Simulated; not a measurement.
# Band structure of HgS

```
Hg S
1.0
     0.00000    2.78316    2.78316
     2.78316    0.00000    2.78316
     2.78316    2.78316    0.00000
Hg S
1 1
Direct
  0.00000 0.00000 0.00000
  0.50000 0.50000 0.50000
```

Atoms are numbered in the order listed.

The cell was built from the rocksalt type and relaxed in the same program, and has space group Fm-3m; it needn't be a known or the stable phase.

Theory: DFT, PBE, all-electron LAPW, Dirac equation with spin-orbit coupling.

Numerical set-up: a Γ-centred 14×14×14 k mesh, Fermi–Dirac smearing of 0.05 eV, basis error target 0.5 meV/atom, no spin polarisation.

Points in fractions of the reciprocal vectors of this cell: Γ (0, 0, 0), X (0.5, 0, 0.5), U (0.625, 0.25, 0.625), K (0.375, 0.375, 0.75), L (0.5, 0.5, 0.5), W (0.5, 0.25, 0.75). The path joins them by straight lines in the order Γ–X–U–K–Γ–L–W–X; legs that retrace an earlier one aren't tabulated. Energies are in eV from the Fermi level.

(1) Is there a gap?

(2) List the levels between -20 and 8.5 eV at the symmetry points.

## Answers

(1) none: bands cross the Fermi level, a metal.

(2) 
Γ: -13.21 (×2), -7.26 (×4), -5.49 (×2), -5.48 (×4), -1.43 (×2), -1.19 (×4), -0.85 (×2)
X: -12.29 (×2), -7.25 (×2), -6.68 (×2), -5.54 (×2), -5.07 (×2), -4.62 (×2), -4.41 (×2), -2.62 (×2), -2.38 (×2), -1.62 (×2), 6.71 (×2)
U: -12.16 (×2), -7.34 (×2), -6.89 (×2), -5.84 (×2), -5.35 (×2), -5.05 (×2), -3.99 (×2), -3.61 (×2), -1.48 (×2), 0.83 (×2), 6.30 (×2), 7.83 (×2), 8.45 (×2)
K: -12.16 (×2), -7.34 (×2), -6.89 (×2), -5.84 (×2), -5.35 (×2), -5.05 (×2), -3.99 (×2), -3.61 (×2), -1.48 (×2), 0.83 (×2), 6.30 (×2), 7.83 (×2), 8.45 (×2)
L: -12.08 (×2), -7.54 (×2), -7.50 (×2), -6.52 (×2), -5.69 (×2), -5.46 (×2), -4.57 (×2), 0.10 (×2), 0.20 (×2), 2.99 (×2), 4.78 (×2), 5.13 (×2), 5.97 (×2)
W: -12.14 (×2), -7.37 (×2), -6.85 (×2), -5.86 (×2), -5.45 (×2), -4.78 (×2), -3.58 (×2), -3.31 (×2), -3.17 (×2), 2.18 (×2), 6.07 (×2), 7.37 (×2), 7.40 (×2)

Run time: the run behind this (2 atoms in its input) needed 4.9 min on one thread (processor not recorded). The program was a development build.
